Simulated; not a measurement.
Theory: DFT PBE, scalar-relativistic, plane waves, PAW. Settings: cutoff 420 eV, Γ-centred meshes spaced at most about 0.3 Å⁻¹, and about 0.25 Å⁻¹ or finer for metals (2π included), Gaussian smearing. No spin polarisation.

These are static total energies at zero pressure.

Two relaxed structures of Sn2TeAs2:

A.

```cif
data_structure
_symmetry_space_group_name_H-M 'I4/mmm'
_symmetry_Int_Tables_number 139
_cell_length_a 5.3668
_cell_length_b 5.3668
_cell_length_c 9.1859
_cell_angle_alpha 90.000
_cell_angle_beta 90.000
_cell_angle_gamma 90.000
_cell_volume 264.58
loop_
_atom_site_label
_atom_site_type_symbol
_atom_site_symmetry_multiplicity
_atom_site_Wyckoff_symbol
_atom_site_fract_x
_atom_site_fract_y
_atom_site_fract_z
_atom_site_occupancy
Sn1 Sn 4 d 0.00000 0.50000 0.25000 1
Te1 Te 2 a 0.00000 0.00000 0.00000 1
As1 As 4 e 0.50000 0.50000 0.13672 1
```

B.

```cif
data_structure
_symmetry_space_group_name_H-M 'I4/mmm'
_symmetry_Int_Tables_number 139
_cell_length_a 5.1379
_cell_length_b 5.1379
_cell_length_c 10.0727
_cell_angle_alpha 90.000
_cell_angle_beta 90.000
_cell_angle_gamma 90.000
_cell_volume 265.90
loop_
_atom_site_label
_atom_site_type_symbol
_atom_site_symmetry_multiplicity
_atom_site_Wyckoff_symbol
_atom_site_fract_x
_atom_site_fract_y
_atom_site_fract_z
_atom_site_occupancy
Sn1 Sn 4 e 0.00000 0.00000 0.35681 1
Te1 Te 2 a 0.00000 0.00000 0.00000 1
As1 As 4 d 0.00000 0.50000 0.25000 1
```

Question: Which placement of the atoms is lower in energy, and by how much?

Answer: A is lower, by 156 meV/atom. The two share one framework of sites and differ in which element sits where. A has space group I4/mmm (No. 139), 26.5 Å³/atom and no gap on its mesh; B has space group I4/mmm (No. 139), 26.6 Å³/atom and no gap. Counting As or Te atoms around Sn (for each partner element, those within 1.25 times its shortest distance or 1.15 times the sum of covalent radii, where it is the nearest in units of that sum or under 1.3; a plus sign parts groups by distance over the sum of covalent radii), A has Sn 4+4 and B has Sn 4+5. A holds As–As pairs (shortest 2.51 Å); in B the shortest As–As distance is 3.63 Å. In A, Sn has 4 As at 2.88 Å and 4 Te at 3.53 Å; Te is surrounded by 2 As at 3.34 Å and 8 Sn at 3.53 Å; around As lie 1 As at 2.51 Å, 4 Sn at 2.88 Å and 1 Te at 3.34 Å. In B, Sn is surrounded by 4 As at 2.79 Å, 1 Sn at 2.88 Å, 1 Te at 3.59 Å and 4 Te at 3.91 Å; Te has 2 Sn at 3.59 Å, 8 As at 3.60 Å and 8 Sn at 3.91 Å; As is surrounded by 4 Sn at 2.79 Å, 4 Te at 3.60 Å and 4 As at 3.63 Å. Both come from invented guesses. The lowest form computed isn't among them: it has space group Amm2 (No. 38), 29.0 Å³/atom and lies 15 meV/atom below the best shown.

Spin–orbit coupling, which can matter for Te, is left out.
